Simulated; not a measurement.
# TaSe2: properties of a relaxed candidate, part 2 of 3

Aim: for this structure of TaSe2, see whether it has a gap, which orbitals make up the states near it and how charge is shared, tighten the relaxation, test it by its phonons and see how the gap depends on the level of theory.

DFT PBE, scalar-relativistic, plane waves, PAW. The steps go on from the part before.

**5. Phonons on a q mesh**

input.yaml reads:

```yaml
crystal:
  lattice:
    - [3.5017035101, 0.0, 0.0]
    - [-1.7508517551, 3.0325641963, 0.0]
    - [0.0, 0.0, 29.562191]
  atoms:
    - { symbol: Ta, position: [0.0, 0.0, 0.2875293333] }
    - { symbol: Se, position: [0.6666666667, 0.3333333333, 0.343440453] }
    - { symbol: Se, position: [0.3333333333, 0.6666666667, 0.2316182136] }
  periodic: [true, true, false]
basis:
  ecutwfc: 420
kpoints:
  mp_grid: { grid: [18, 18, 1] }
hamiltonian:
  xc: pbe
scf:
  occupations: { method: fermi_dirac, width: 0.15 }
output:
  eigenvalues: true
phonons:
  method: dfpt
  eigenvectors: true
  qmesh: [3, 3, 1]
  temperatures: { t_max: 1000, t_step: 100 }
  qpath:
    path:
      - [[0.0, 0.0, 0.0], [0.5, 0.0, 0.0], [0.33333333, 0.33333333, 0.0], [0.0, 0.0, 0.0], [0.0, 0.0, 0.5], [0.5, 0.0, 0.5], [0.33333333, 0.33333333, 0.5], [0.0, 0.0, 0.5]]
      - [[0.5, 0.0, 0.5], [0.5, 0.0, 0.0]]
      - [[0.33333333, 0.33333333, 0.5], [0.33333333, 0.33333333, 0.0]]
    npoints: 8
```

The run is started by

```sh
> dft run input.yaml --threads 1 --pin off --max-ram 3072MiB --backend cpu --events-out ev --progress --plain --runs-dir out
```

Output:

```text
Warning: crystal.symmetry: narrowed to the stabiliser of the run's FFT grids — unitary ops 12 → 6. A phonons.method: dfpt run fills in the rows of the dynamical matrix that it does not solve by its symmetry operations, which is exact only for operations that map its FFT grids onto themselves: filled in by any other, the frequencies could depend on the order in which like atoms are typed, or, by more than the grids' own error, on where the crystal sits among the grids' points. Excluded: 6 operations. The run can therefore solve more perturbations, solve them on more k-points, or both, and cost more. For want of the inversions among the excluded, the run solves 1 more atom at a wavevector off the zone centre, unless another operation that is kept relates them there. What has been solved is averaged at the end over the group as it would stand without this narrowing, so modes that an excluded operation of that group ties stay degenerate at the zone centre, at a listed wavevector and on phonons.qmesh. The frequencies solved at two wavevectors that only an excluded operation relates can part slightly; on phonons.qmesh the dispersion is of the mean of their matrices. The dense grid has 24×24×200 points. For the translation: 6 operations, by (0, 0, 0.57505867) in fractions of the vectors along which the grid is laid, which is no whole number of grid spacings to 0.0001 of a spacing. Where that is a fraction whose denominator has no prime factor over 5 and divides a length that a grid can have (4096 at the most), another basis.ecutrho_ratio of 4 or more, another basis.ecutwfc, or accuracy: high, or medium where the input is at high, can give a grid that fits it (a half needs an even number of points, a quarter a multiple of four); the run can then solve fewer perturbations, or solve them on fewer k-points, but it stands on another grid, and a grid that fits is not thereby better converged. Where it is not, no grid fits. A small offset from such a fraction is changed by typing the atoms to more digits, or about another origin; another origin leaves a centring's translation as it is, and the part of a screw's or a glide's along its axis or plane. phonons.method: fd is no sure way round: it reduces its displacements by the same operations, its group is not narrowed and it draws no notice of that. dft run --dry-run shows the grid and draws this notice; the count of symmetry operations that it prints for the crystal is that of the run's own SCF. More: phonons.method in the input reference, under Limitations
Warning: RAYON_NUM_THREADS=1 ignored (pool sized by the plan → 1); use --threads N
band count auto-derived: 28 (N_el = 45.0; filled up to band 23; 27 by the electrons, moments and atoms)
Engine: dft, x86_64-unknown-linux-gnu
Pseudopotentials: kind: paw
Pseudopotential: Ta, paw, valence charge 13, recommended cutoff 420 eV (normal), Ta.paw
Pseudopotential: Se, paw, valence charge 16, recommended cutoff 420 eV (normal), Se.paw
Functional definition: PBE
  parameter kappa = 0.804
  parameter beta = 0.06672455060314922
  exchange = pbe_x(kappa = kappa, mu = beta*pi^2/3)
  correlation = pbe_c(beta = beta)
Crystal: 3 atoms, lattice volume = 313.925 Å³
Basis set: ecut = 420 eV, 6141 PW (Γ), exchange–correlation on 48×48×400 points (8 copies of the dense FFT grid, shifted against one another)
Bands: 28, of which v1, the nominal top of the filled ones, is band 23 counted from 1 (22 counted from 0)
Symmetry: 12 space group operations
k-points: 37 of 324 (irreducible under 6 space group operations, time reversal used)
Non-local potential: Ta, projectors of the file, l = 0: 3, l = 1: 2, l = 2: 2, l = 3: 1
Non-local potential: Se, projectors of the file, l = 0: 2, l = 1: 2, l = 2: 3, l = 3: 1
PAW form: soft (Blöchl's): semilocal exchange-correlation on the pseudo side does not see the compensation charge
PAW one-centre angular grid: Ta, 590 points (default); XC on 64 Gauss nodes
PAW one-centre angular grid: Se, 590 points (default); XC on 64 Gauss nodes
Initial density: superposition of atomic densities (neutral atoms: chi_scale 0, normalization atom), corrected by the library's trained network
Initial wavefunctions: pseudopotential atomic-orbital guess
Functional: x = pbe(κ = 0.804, μ = 0.2195149727645171), c = pbe(β = 0.06672455060314922)
SCF iter   1: F=—  HF=-20872.848297 eV  |F-HF|=—  |Δ(HF+E_count)|=         —  Δρ=9.79e-4  dr2=3.47e-3  ethr=1.77e-3  ⟨swp⟩=11.4  Hψ=6261  notcnv=0
preconditioner: auto → LDOS  [metal: Δε(μ)=0.075 eV  Ē_g=8.664 eV  σ=0.150 eV  W_gap=0.12  n_scr=18 (ndim 8)  ℏωp=8.6 eV  f_vac=0.763  D(μ)=1.54/eV (n_scr^D=8)  β→1.0]
SCF iter   2: F=—  HF=-20872.849609 eV  |F-HF|=—  |Δ(HF+E_count)|=   1.31e-3  Δρ=3.15e-4  dr2=3.34e-4  ethr=7.72e-6  ⟨swp⟩=3.8  Hψ=2737  notcnv=0
SCF iter   3: F=—  HF=-20872.849619 eV  |F-HF|=—  |Δ(HF+E_count)|=   9.64e-6  Δρ=1.18e-4  dr2=1.44e-4  ethr=7.43e-7  ⟨swp⟩=3.7  Hψ=2397  notcnv=0
SCF iter   4: F=—  HF=-20872.849598 eV  |F-HF|=—  |Δ(HF+E_count)|=   2.12e-5  Δρ=2.74e-5  dr2=2.44e-6  ethr=3.19e-7  ⟨swp⟩=3.0  Hψ=1622  notcnv=0
SCF iter   5: F=—  HF=-20872.849580 eV  |F-HF|=—  |Δ(HF+E_count)|=   1.78e-5  Δρ=1.08e-5  dr2=7.93e-7  ethr=5.41e-9  ⟨swp⟩=4.0  Hψ=2364  notcnv=0
SCF iter   6: F=—  HF=-20872.849580 eV  |F-HF|=—  |Δ(HF+E_count)|=   6.10e-8  Δρ=2.71e-6  dr2=5.03e-8  ethr=1.76e-9  ⟨swp⟩=3.1  Hψ=1745  notcnv=0
SCF iter   7: F=—  HF=-20872.849580 eV  |F-HF|=—  |Δ(HF+E_count)|=   7.56e-8  Δρ=5.98e-7  dr2=1.54e-9  ethr=1.12e-10  ⟨swp⟩=3.9  Hψ=2507  notcnv=0
SCF iter   8: F=—  HF=-20872.849580 eV  |F-HF|=—  |Δ(HF+E_count)|=   5.11e-9  Δρ=1.33e-7  dr2=1.14e-10  ethr=3.42e-12  ⟨swp⟩=3.6  Hψ=2398  notcnv=0
SCF iter   9: F=—  HF=-20872.849580 eV  |F-HF|=—  |Δ(HF+E_count)|=  1.38e-10  Δρ=4.90e-8  dr2=1.43e-11  ethr=1.00e-12  ⟨swp⟩=15.0  Hψ=7638  notcnv=0
SCF iter  10: F=-20872.849580 eV  HF=-20872.849580 eV  |F-HF|=3.64e-11  |Δ(HF+E_count)|=  6.11e-10  Δρ=7.50e-9  dr2=1.13e-13  ethr=1.00e-12  ⟨swp⟩=8.7  Hψ=5329  notcnv=0
SCF 1 converged in 10 iterations: F = -20872.849580 eV  dr2 = 1.13e-13
phonons: the bands overlap, so this run is a metal and interpolates without the dipole-dipole term. If the crystal is really an insulator or semiconductor, its LO-TO splitting is missing
NSCF: frozen V_eff on 37 k-points
WARN: eigensolver did not converge (k=3): 1 band(s) unlocked after 2 eigensolves, warm-restarted (20 sweeps on the last) at ethr=1.32e-12 eV (storage-precision floor; scheduled 1.00e-12 eV) (lowest unlocked band 27, counted from 0; max residual 2.85e-5 eV among the unlocked bands, 2.85e-5 eV over every band; other slots of this pass that fall short are told together in one closing line; warning suppressed until the next SCF loop or pass starts)
WARN: eigensolver did not converge in 17 slots of this pass, the one above among them; of largest residual over every band (k=14): 1 band(s) unlocked (lowest unlocked band 27, counted from 0; max residual 8.06e-3 eV among the unlocked bands, 8.06e-3 eV over every band); of lowest unlocked band (k=3): band 27
NSCF: frozen V_eff on 91 k-points
DFPT response loops at q = (0, 0, 0) (fractional): preconditioner auto → none (partly filled bands, converged f_vac=0.764); β = 0.50; Broyden in place of MSR1
NSCF: frozen V_eff on 342 k-points
DFPT response loops at q = (0, 0.3333333333333333, 0) (fractional): mixed as the last ones told, above
phonons.qmesh, q = [0.0000, 0.3333, 0.0000]: its response loops start from zero, take more passes and end by a threshold: the memory limit or budget leaves too little room for the subspace of the ground state's own states beside the solves, or none could be made (phonons.method)
```

Wall time 34 min (1 thread of AMD EPYC 7R43 (Zen 3), shared host).

It was stopped at the time limit.

**6. Linear response at Γ**

input.yaml: that of step 5 with these lines changed.

```diff
@@ -23,9 +23 @@
   eigenvectors: true
-  qmesh: [3, 3, 1]
-  temperatures: { t_max: 1000, t_step: 100 }
-  qpath:
-    path:
-      - [[0.0, 0.0, 0.0], [0.5, 0.0, 0.0], [0.33333333, 0.33333333, 0.0], [0.0, 0.0, 0.0], [0.0, 0.0, 0.5], [0.5, 0.0, 0.5], [0.33333333, 0.33333333, 0.5], [0.0, 0.0, 0.5]]
-      - [[0.5, 0.0, 0.5], [0.5, 0.0, 0.0]]
-      - [[0.33333333, 0.33333333, 0.5], [0.33333333, 0.33333333, 0.0]]
-    npoints: 8
```

The run is started by

```sh
> dft run input.yaml --threads 1 --pin off --max-ram 3072MiB --backend cpu --events-out ev --progress --plain --runs-dir out
```

Output:

```text
Warning: crystal.symmetry: narrowed to the stabiliser of the run's FFT grids — unitary ops 12 → 6. A phonons.method: dfpt run fills in the rows of the dynamical matrix that it does not solve by its symmetry operations, which is exact only for operations that map its FFT grids onto themselves: filled in by any other, the frequencies could depend on the order in which like atoms are typed, or, by more than the grids' own error, on where the crystal sits among the grids' points. Excluded: 6 operations. The run can therefore solve more perturbations, solve them on more k-points, or both, and cost more. What has been solved is averaged at the end over the group as it would stand without this narrowing, so modes that an excluded operation of that group ties stay degenerate at the zone centre, at a listed wavevector and on phonons.qmesh. The frequencies solved at two wavevectors that only an excluded operation relates can part slightly; on phonons.qmesh the dispersion is of the mean of their matrices. The dense grid has 24×24×200 points. For the translation: 6 operations, by (0, 0, 0.57505867) in fractions of the vectors along which the grid is laid, which is no whole number of grid spacings to 0.0001 of a spacing. Where that is a fraction whose denominator has no prime factor over 5 and divides a length that a grid can have (4096 at the most), another basis.ecutrho_ratio of 4 or more, another basis.ecutwfc, or accuracy: high, or medium where the input is at high, can give a grid that fits it (a half needs an even number of points, a quarter a multiple of four); the run can then solve fewer perturbations, or solve them on fewer k-points, but it stands on another grid, and a grid that fits is not thereby better converged. Where it is not, no grid fits. A small offset from such a fraction is changed by typing the atoms to more digits, or about another origin; another origin leaves a centring's translation as it is, and the part of a screw's or a glide's along its axis or plane. phonons.method: fd is no sure way round: it reduces its displacements by the same operations, its group is not narrowed and it draws no notice of that. dft run --dry-run shows the grid and draws this notice; the count of symmetry operations that it prints for the crystal is that of the run's own SCF. More: phonons.method in the input reference, under Limitations
Warning: RAYON_NUM_THREADS=1 ignored (pool sized by the plan → 1); use --threads N
band count auto-derived: 28 (N_el = 45.0; filled up to band 23; 27 by the electrons, moments and atoms)
[... 9 set-up lines as earlier in the session ...]
Crystal: 3 atoms, lattice volume = 313.925 Å³
Basis set: ecut = 420 eV, 6141 PW (Γ), exchange–correlation on 48×48×400 points (8 copies of the dense FFT grid, shifted against one another)
Bands: 28, of which v1, the nominal top of the filled ones, is band 23 counted from 1 (22 counted from 0)
[... 1 set-up line as earlier in the session ...]
k-points: 91 of 324 (irreducible under 2 space group operations, time reversal used)
[... 8 set-up lines as earlier in the session ...]
SCF iter   1: F=—  HF=-20872.849429 eV  |F-HF|=—  |Δ(HF+E_count)|=         —  Δρ=9.81e-4  dr2=3.48e-3  ethr=1.77e-3  ⟨swp⟩=11.2  Hψ=15281  notcnv=0
preconditioner: auto → LDOS  [metal: Δε(μ)=0.075 eV  Ē_g=8.664 eV  σ=0.150 eV  W_gap=0.12  n_scr=18 (ndim 8)  ℏωp=8.6 eV  f_vac=0.763  D(μ)=1.54/eV (n_scr^D=8)  β→1.0]
SCF iter   2: F=—  HF=-20872.849602 eV  |F-HF|=—  |Δ(HF+E_count)|=   1.73e-4  Δρ=3.17e-4  dr2=3.04e-4  ethr=7.73e-6  ⟨swp⟩=3.9  Hψ=6881  notcnv=0
SCF iter   3: F=—  HF=-20872.849611 eV  |F-HF|=—  |Δ(HF+E_count)|=   8.68e-6  Δρ=1.06e-4  dr2=1.05e-4  ethr=6.76e-7  ⟨swp⟩=3.7  Hψ=5777  notcnv=0
SCF iter   4: F=—  HF=-20872.849597 eV  |F-HF|=—  |Δ(HF+E_count)|=   1.34e-5  Δρ=2.56e-5  dr2=2.41e-6  ethr=2.33e-7  ⟨swp⟩=3.1  Hψ=4183  notcnv=0
SCF iter   5: F=—  HF=-20872.849580 eV  |F-HF|=—  |Δ(HF+E_count)|=   1.75e-5  Δρ=8.15e-6  dr2=3.22e-7  ethr=5.36e-9  ⟨swp⟩=4.1  Hψ=5569  notcnv=0
SCF iter   6: F=—  HF=-20872.849580 eV  |F-HF|=—  |Δ(HF+E_count)|=   6.63e-8  Δρ=2.04e-6  dr2=1.79e-8  ethr=7.15e-10  ⟨swp⟩=3.1  Hψ=4745  notcnv=0
SCF iter   7: F=—  HF=-20872.849580 eV  |F-HF|=—  |Δ(HF+E_count)|=   3.76e-8  Δρ=5.19e-7  dr2=9.62e-10  ethr=3.97e-11  ⟨swp⟩=4.1  Hψ=6378  notcnv=0
SCF iter   8: F=—  HF=-20872.849580 eV  |F-HF|=—  |Δ(HF+E_count)|=   3.71e-9  Δρ=9.98e-8  dr2=2.54e-11  ethr=2.14e-12  ⟨swp⟩=3.5  Hψ=5721  notcnv=0
SCF iter   9: F=-20872.849580 eV  HF=-20872.849580 eV  |F-HF|=4.58e-10  |Δ(HF+E_count)|=  6.84e-10  Δρ=3.91e-8  dr2=6.21e-12  ethr=1.00e-12  ⟨swp⟩=14.5  Hψ=18904  notcnv=0
SCF 1 converged in 9 iterations: F = -20872.849580 eV  dr2 = 6.21e-12
DFPT response loops at Γ: preconditioner auto → none (partly filled bands, converged f_vac=0.764); β = 0.50; Broyden in place of MSR1
```

It took 11 min on 1 thread of AMD EPYC 7R43 (Zen 3), shared host.

The run hit its time limit, so its numbers aren't used.

[end of part 2 of 3]
